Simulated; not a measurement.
Elements on the sites of an ideal zinc blende lattice, at a guessed lattice constant:

```
CELL_PARAMETERS angstrom
-5.28275 -5.28275 0.00000
0.00000 5.28275 5.28275
-5.28275 5.28275 -5.28275
ATOMIC_POSITIONS crystal
B 0.00000 0.50000 0.00000
Al 0.50000 0.00000 0.00000
Al 0.00000 0.00000 0.00000
Al 0.83333 0.16667 0.66667
Al 0.50000 0.50000 0.00000
Al 0.16667 0.83333 0.33333
P 0.33333 0.16667 0.91667
P 0.83333 0.16667 0.91667
P 0.66667 0.33333 0.58333
P 0.16667 0.33333 0.58333
P 0.50000 0.50000 0.25000
P 0.00000 0.50000 0.25000
P 0.33333 0.66667 0.91667
P 0.83333 0.66667 0.91667
P 0.66667 0.83333 0.58333
P 0.16667 0.83333 0.58333
P 0.50000 0.00000 0.25000
P 0.00000 0.00000 0.25000
Ga 0.66667 0.33333 0.33333
Ga 0.16667 0.33333 0.33333
Ga 0.83333 0.66667 0.66667
Ga 0.66667 0.83333 0.33333
In 0.33333 0.16667 0.66667
In 0.33333 0.66667 0.66667
```

Cell and atoms were relaxed without symmetry on coarser meshes and computed once more. Method: DFT PBE, scalar-relativistic, plane waves, PAW.

Plane waves to 420 eV, a k mesh through Γ of 4×4×3 on the computed 24-atom cell and Gaussian smearing (0.02 eV); no spin polarisation.

The relaxation ran on 2×2×2 (shifted) and then 3×3×2 k points with a smearing of 0.1 eV, from sites shaken by 0.02 Å.

Problem. What does the relaxation give?

Solution. A volume of 20.81 Å³/atom and a gap on the mesh of 1.01 eV. It lies 0.40 eV/atom below the elements' standard states (static lattices, no corrections for gases). The atoms leave their sites by 0.16 Å (root mean square) and 0.34 Å at most, and the cell stretches by up to 0.2 % at fixed volume.

```
CELL_PARAMETERS angstrom
-5.50372 -5.50905 0.00732
-0.00258 5.50425 5.50007
-5.48794 5.50059 -5.49379
ATOMIC_POSITIONS crystal
B 0.99760 0.49965 0.00226
Al 0.50194 0.00197 0.00631
Al 0.99786 0.99981 0.99859
Al 0.83966 0.17591 0.67355
Al 0.50183 0.50132 0.00577
Al 0.16274 0.82824 0.31791
P 0.33403 0.16762 0.92698
P 0.85021 0.20185 0.92613
P 0.68754 0.34283 0.57407
P 0.14928 0.33029 0.56527
P 0.50396 0.50481 0.25430
P 0.99855 0.50155 0.21488
P 0.29880 0.64999 0.94201
P 0.85029 0.64960 0.92687
P 0.68528 0.84248 0.59575
P 0.15053 0.82238 0.56518
P 0.50383 0.00090 0.25515
P 0.99756 0.99931 0.24597
Ga 0.67668 0.33955 0.32454
Ga 0.16192 0.33718 0.31680
Ga 0.83996 0.66248 0.67380
Ga 0.67182 0.83660 0.34275
In 0.33497 0.16923 0.65782
In 0.32975 0.66594 0.67560
```

The gap is read on a mesh, which can miss the band edges, so it can be too wide.

Cost: 2 runs of about 14 core-minutes in all (earlier runs that led there not counted), on Arm Neoverse N1 (shared hosts).